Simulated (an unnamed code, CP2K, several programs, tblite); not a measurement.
Energy against volume for LiTlS2, ordered on the wurtzite lattice (P3m1) with 4 atoms a cell, at fixed shape and fractional coordinates, computed by several methods (PBE and r2SCAN, where shown, with plane waves in the unnamed code); the cell shown is that of r2SCAN. With free coordinates or axes held, a curve is too stiff, and on another method's shape its minimum isn't the method's own volume. Space group P3m1 (No. 156), trigonal; conventional cell a = 4.064 Å, c = 6.691 Å, 23.93 Å³ an atom. Around Li lie 4 S at 2.40–2.57 Å; around Tl lie 4 S at 2.41–2.63 Å; around S lie 1 Li at 2.57 Å and 3 Tl at 2.63 Å; around S lie 3 Li at 2.40 Å and 1 Tl at 2.41 Å. Simulation only: spin-unpolarised, and no claim that this is the phase found in nature. Energies count from each curve's lowest point; fits are third-order Birch-Murnaghan.

```yaml
crystal:
  lattice:
    - [4.06445, 0.00000, 0.00000]
    - [-2.03223, 3.51992, 0.00000]
    - [0.00000, 0.00000, 6.69116]
  atoms:
    - { symbol: Li, position: [0.33333, 0.66667, 0.97029] }
    - { symbol: Tl, position: [0.66667, 0.33333, 0.53234] }
    - { symbol: S, position: [0.33333, 0.66667, 0.35446] }
    - { symbol: S, position: [0.66667, 0.33333, 0.89292] }
```

GFN1-xTB (tblite), on the shape of the cell shown, as a cluster of 72 atoms at the zone centre:

| V (Å³/atom) | E (meV/atom) |
| --- | --- |
| 21.060 | 92.90 |
| 22.496 | 26.95 |
| 23.932 | 0.00 |
| 25.368 | 0.96 |
| 26.804 | 22.31 |

V₀ = 24.57 Å³ an atom and B₀ = 46 GPa.

PBE, on the shape of its own relaxed cell:
```
V (Å³/atom)  E (meV/atom)
     23.167         13.07
     23.907          3.11
     24.646          0.00
     25.385          2.63
     26.125         10.09
```
V₀ = 24.66 Å³ an atom and B₀ = 41 GPa.

Question: r2SCAN, on the shape of its own relaxed cell, gives
```
V (Å³/atom)  E (meV/atom)
     22.496         14.47
     23.214          3.41
     23.932          0.00
     24.650          3.05
     25.368         11.54
```
What equilibrium volume and bulk modulus follow?

Answer: V₀ = 23.93 Å³ an atom and B₀ = 48 GPa.

Question: light PBE (260 eV and a coarse mesh), on the shape of the cell shown, gives

| V (Å³/atom) | E (meV/atom) |
| --- | --- |
| 22.017 | 50.71 |
| 22.975 | 18.62 |
| 23.932 | 3.41 |
| 24.889 | 0.00 |
| 25.846 | 5.77 |
| 26.804 | 17.61 |

What equilibrium volume and bulk modulus follow?

Answer: V₀ = 24.71 Å³ an atom and B₀ = 40 GPa.

Question: PBE/SZV (CP2K), on the shape of the cell shown, gives

| V (Å³/atom) | E (meV/atom) |
| --- | --- |
| 21.060 | 136.21 |
| 22.496 | 50.06 |
| 23.932 | 9.02 |
| 25.368 | 0.00 |
| 26.804 | 14.42 |

What equilibrium volume and bulk modulus follow?

Answer: V₀ = 25.13 Å³ an atom and B₀ = 48 GPa.

Wall-clock times, where recorded: PBE single point in the unnamed code (11 runs, 4 atoms), 0.87 to 1.8 s each on 2 threads; r2SCAN single point in the unnamed code (5 runs, 4 atoms), 3.6 to 4.9 s each on 2 threads. They ran on Intel Xeon Platinum 8488C (Sapphire Rapids). The hosts were shared, so the times are rough. The unnamed code was a development build.
